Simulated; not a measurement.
**Equation of state of gold, fcc**

All numbers below come from an electronic-structure code, DFT, revPBE, plane waves (420 eV) with PAW, scalar-relativistic. (PAW data from PBE, frozen cores regenerated.)

The cell is scaled uniformly from the relaxed one, with fractional coordinates and shape fixed. Energies are extrapolated to zero smearing, pressures are those at the given smearing. Magnetic state: spin not included.

```tsv
V (Å³/atom)	E − E₀ (meV/atom)	P (GPa)
16.131	140.6	23.76
16.864	56.5	13.61
17.598	12.9	5.92
18.331	0.0	0.09
19.064	10.2	-4.29
19.797	37.8	-7.57
20.531	78.2	-9.99
```

Question: Fit a third-order Birch-Murnaghan equation.

Answer: V₀ = 18.34 Å³/atom, B₀ = 125 GPa, B₀′ = 6.1.

Time and hardware: 7 timed runs behind this (revPBE equation of state) took 0.71 to 0.84 s of wall time each (median 0.8 s), on 4 threads (processor not recorded). The program was a development build.
